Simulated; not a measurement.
# YCo$_{2}$Si$_{2}$: input and output

The input, for the program (plane waves, PAW):

```yaml
crystal:
  lattice:
    - [0.0, 4.016368, 0.0]
    - [4.016368, 0.0, 0.0]
    - [2.008184, 2.008184, -4.941996]
  atoms:
    - { symbol: "Y", position: [0.0, 0.0, 0.0] }
    - { symbol: Si, position: [0.375, 0.375, 0.25] }
    - { symbol: Si, position: [0.625, 0.625, 0.75] }
    - { symbol: Co, position: [0.75, 0.25, 0.5] }
    - { symbol: Co, position: [0.25, 0.75, 0.5] }
  symmetry: { tolerance: 0.0003 }
kpoints:
  mp_grid: { grid: [9, 9, 9], shift: [0, 0, 0] }
  band_path:
    path:
      - [0.0, 0.0, 0.0]
      - [0.5, 0.5, 0.5]
      - [0.5, 0.5, 0.25]
      - [0.0, 0.5, 0.0]
      - [0.0, 0.0, 0.0]
      - [0.0, 0.0, -0.5]
      - [0.0, 0.41743952, -0.29128024]
      - [0.0, 0.58256048, 0.29128024]
      - [0.0, 0.0, 0.0]
      - [0.5, 0.5, 0.5]
      - [0.41743952, 0.58256048, 0.5]
    npoints: 6
magnetization:
  spin_polarized: false
scf:
  occupations: { method: fermi_dirac, width: 0.0557 }
  lower_state_search: "off"
  max_iter: 200
hamiltonian:
  pseudopotentials: { kind: paw }
  xc: pbe
basis:
  ecutwfc: 420
  fft_grid_basis: typed
output:
  forces: true
  stress: true
  eigenvalues: true
  bader: true
  populations: true
  elf: true
  write_potential: true
  volumetric_format: npy
  dos:
    e_range: [-12, 8]
    de: 0.05
    projected: { site_lists: { Co: [Co], Si: [Si], "Y": ["Y"] } }
checkpoint:
  read: saved_state
```

The saved state is an earlier solution for the same cell, perhaps on another mesh. 

Output (shortened):

```
Pseudopotentials: kind: paw
Pseudopotential: Y, paw, valence charge 11, recommended cutoff 420 eV (normal), Y.paw
Pseudopotential: Si, paw, valence charge 4, recommended cutoff 420 eV (normal), Si.paw
Pseudopotential: Co, paw, valence charge 17, recommended cutoff 420 eV (normal), Co.paw
Functional definition: PBE
  exchange = pbe_x(kappa = kappa, mu = beta*pi^2/3)
  correlation = pbe_c(beta = beta)
Crystal: 5 atoms, lattice volume = 79.720 Å³
Basis set: ecut = 420 eV, 1573 PW (Γ), exchange–correlation on 54×54×80 points (8 copies of the dense FFT grid, shifted against one another)
Bands: 32, of which v1, the nominal top of the filled ones, is band 27 counted from 1 (26 counted from 0)
Symmetry: 16 space group operations
Space group: I4/mmm (ITA 139), of the structure as read, at distance tolerance 1.3e-3 Å
k-points: 75 of 729
Initial density: read from a saved state, or passed on in memory by an earlier SCF of this step, an earlier step, the calling program or the single point that the run made first
Functional: x = pbe(κ = 0.804, μ = 0.2195), c = pbe(β = 0.0667)
SCF iter   1: F=—  Δρ=1.14e-3  dr2=6.35e-4
SCF iter   2: F=—  Δρ=5.16e-4  dr2=2.48e-4
SCF iter   3: F=—  Δρ=1.78e-4  dr2=4.63e-5
SCF iter   4: F=—  Δρ=5.40e-5  dr2=1.64e-6
SCF iter   5: F=—  Δρ=3.44e-5  dr2=7.69e-7
SCF iter   6: F=-15376.4851 eV  Δρ=8.73e-6  dr2=4.72e-8
Free energy (F): -15376.4851 eV
Harris-Foulkes:  -15376.4851 eV  (|F-HF|=3.21e-8)
Internal energy: -15376.4496 eV  (E = F + TS)
E sigma→0 (E₀):  -15376.4674 eV
Entropy (-TS):   -0.0356 eV (-7.112 meV/atom)
Fermi energy:    12.4392 eV
--- Per-component energies (eV) ---
  E_band       = -720.5992
  E_kinetic    = 1295.0824
  E_local      = -8793.1664  (includes V_loc(G=0)·N_el)
  E_nonlocal   = 1009.0037
  E_hartree    = 3755.4077
  E_xc         = -603.1459
  E_vxc        = -704.9198  (∫ρ·V_xc dr)
  E_paw        = -6881.8926  (= ΣΔE_a)
  E_vpaw       = -1037.4345  (= ΣTr[D̂ρ^β])
  E_aug_tail   = 0.0002  (compensation charges beyond the density's cutoff)
  E_ewald      = -5157.7387
  E_smearing   = -0.0356  (= −TS)
--- Forces (eV/Å), atoms counted from 1 ---
  atom   1  Y      0.0000     0.0000     0.0000
  atom   2  Si     0.0000     0.0000    -0.8821
  atom   3  Si     0.0000     0.0000     0.8821
  atom   4  Co     0.0000     0.0000     0.0000
  atom   5  Co     0.0000     0.0000     0.0000
--- Stress (GPa, compression-positive) ---
      -12.2525       0.0000       0.0000
        0.0000     -12.2525       0.0000
        0.0000       0.0000      -8.7162
  P = ⅓ Tr σ = -11.0737 GPa (-110.737 kbar)
--- Löwdin populations: 5 sites ---
  site symbol       q [e]
     0      Y     10.6288
     1     Si      4.3569
     2     Si      4.3569
     3     Co     16.5619
     4     Co     16.5619
  spilling = 0.0101 (of n_electrons = 53.0000)
--- Bader charges: 5 sites ---
  site symbol  charge [e]  shift [e]
     0      Y      1.6748     0.0000
     1     Si     -0.3941     0.0002
     2     Si     -0.3941     0.0002
     3     Co     -0.4433     0.0002
     4     Co     -0.4434     0.0002
```

Origin: a known structure type with other elements, at an estimated volume, so it need not be a known compound. Caveats: no spin polarisation, so a magnetic state may lie lower.

Time and hardware: the run behind this (5 atoms in its input) needed 58 s of wall time on one thread (processor not recorded). The program was a development build.
